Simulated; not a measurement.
**ThSb2 (UAs2 type): other levels of theory at one geometry**

Task: rerun one cell of ThSb2 (UAs2 type) with changes to the functional and spin–orbit coupling, and weigh what each level gives against its time.

Computed with an electronic-structure code (DFT at several levels, plane waves, PAW, unless a step's input says otherwise).

2 further runs of the same task are left out: 2 that didn't finish.

## 1. The starting structure

It takes space group P4/nmm (No. 129, tetragonal). Conventional cell: a = 4.423 Å, b = 4.423 Å, c = 9.150 Å, α = 90.00°, β = 90.00°, γ = 90.00°. Th (site symmetry 4mm) has 9 Sb at 3.23 to 3.36 Å as nearest neighbours. Around Sb (site symmetry 4mm) lie 5 Th at 3.23 to 3.28 Å. Sb (site symmetry -4m2) is surrounded by 4 Sb at 3.13 Å and 4 Th at 3.36 Å.

Structure file:

```
Th Sb
1.0
     4.42316    0.00000    0.00000
     0.00000    4.42316    0.00000
     0.00000    0.00000    9.14975
Th Sb
2 4
Cartesian
  2.2116 0.0000 2.5342
  0.0000 2.2116 6.6156
  2.2116 0.0000 5.8150
  0.0000 2.2116 3.3348
  0.0000 0.0000 0.0000
  2.2116 2.2116 0.0000
```

This cell comes from an earlier session at PBE: 29.835 Å³/atom at 0.00 GPa, on a 6×6×4 mesh, a metal on this mesh.

Levels to run: PBE+SOC; r²SCAN; PBEsol; LDA. Hardware: 4 threads of Arm Neoverse V1, shared host.

## 2. PBE+SOC

input.yaml

```yaml
crystal:
  lattice:
    - [4.423158482, 0.0, 0.0]
    - [0.0, 4.423158482, 0.0]
    - [0.0, 0.0, 9.1497530975]
  atoms:
    - { symbol: Th, position: [0.5, 0.0, 0.2769686882] }
    - { symbol: Th, position: [0.0, 0.5, 0.7230313118] }
    - { symbol: Sb, position: [0.5, 0.0, 0.6355334246] }
    - { symbol: Sb, position: [0.0, 0.5, 0.3644665754] }
    - { symbol: Sb, position: [0.0, 0.0, 0.0] }
    - { symbol: Sb, position: [0.5, 0.5, 0.0] }
basis:
  ecutwfc: 420
  ecutrho_ratio: 4
kpoints:
  mp_grid: { grid: [6, 6, 4] }
hamiltonian:
  xc: pbe
scf:
  occupations: { method: gaussian, width: 0.05 }
output:
  forces: true
  stress: true
  eigenvalues: true
  populations: true
  hubbard: { sites: [{ species: Th, l: f }] }
  dos: { projected: true, de: 0.02 }
  write_density: true
  write_potential: true
  elf: true
  volumetric_format: npy
magnetization:
  noncollinear: true
  spin_orbit: true
```

Run with:

```sh
$ dft run input.yaml --threads 4 --pin off --max-ram 8192MiB --backend cpu --events-out ev --progress --plain --runs-dir out
```

Further steps of the session: r²SCAN; PBEsol; LDA.

**Question.** What will these runs give? Wanted: for each run, pressure.

The runs gave:

| level | mesh | gap on the mesh (eV) | pressure (GPa) | time |
| --- | --- | --- | --- | --- |
| PBE | 6×6×4 | metal | 0.0 | 34 s* |
| LDA | 6×6×4 | metal | -4.5 | 6.5 s |
| PBEsol | 6×6×4 | metal | -3.1 | 6.6 s |
| PBE+SOC | 6×6×4 | metal | -0.1 | 65 s* |
| r²SCAN | 6×6×4 | metal | 0.0 | 15 s |

Times are on 4 threads of Arm Neoverse V1, shared host. * Includes bands or densities of states.

The pressure runs from -4.5 GPa (LDA) to 0.0 GPa (r²SCAN); a negative pressure means that level wants a smaller cell, a positive one a larger cell. Every level gives a metal. Total energies of different levels have different zeros and can't be compared.
